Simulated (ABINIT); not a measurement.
Crystal: TePd.

```
Pd Te
1.0
     4.03477    0.00000    0.00000
    -2.01739    3.49422    0.00000
     0.00000    0.00000    3.93774
Pd Te
1 1
Direct
  0.00000 0.00000 0.00000
  0.66667 0.33333 0.50000
```

Measurements of this composition are mostly on another form, of space group No. 194.

* Program: ABINIT 10.8.3 (patched build)
* Task: single point
* Functional: PBE
* Potentials or basis: JTH PAW PBE v2.0
* Cutoff: 599 eV
* k mesh: 8 × 8 × 7
* Occupations: fermi-dirac, width 0.05 eV
* Spin: no spin polarisation

On this cell: pressure -10.9 GPa; largest force under 0.003 eV/Å; band gap on the k mesh none (metal or under the smearing width).

The same run follows on a disturbed copy (atoms moved at random, drawn with an rms of 0.05 Å):

```
CELL_PARAMETERS angstrom
4.03477 0.00000 0.00000
-2.01739 3.49422 0.00000
0.00000 0.00000 3.93774
ATOMIC_POSITIONS crystal
Pd 0.00834 0.00324 0.98657
Te 0.65163 0.32947 0.50535
```

What changes?

The energy (extrapolated to zero smearing) moves by -3.2 meV/atom; pressure -10.7 GPa; largest force 0.111 eV/Å; band gap on the k mesh none (metal or under the smearing width).

Forces in eV/Å, atoms in the order of the input:
```
Pd   0.042  0.015 -0.102
Te  -0.042 -0.015  0.102
```

Stress tensor (GPa, compression positive):
```
 -9.29  -0.51  -0.15
 -0.51  -9.03  -0.06
 -0.15  -0.06 -13.87
```

The energy falls, though the first cell shows no forces: that form is unstable against this distortion, unless noise or another electronic state is at work.

Timing: of two timed runs behind this (PBE single point; inputs of 2 atoms), the shorter needed 76 s of wall time and the longer 6.5 min, on one thread of Arm Neoverse V1. Launch command: `abinit run.abi > log 2>&1`. The hosts were shared with other jobs.
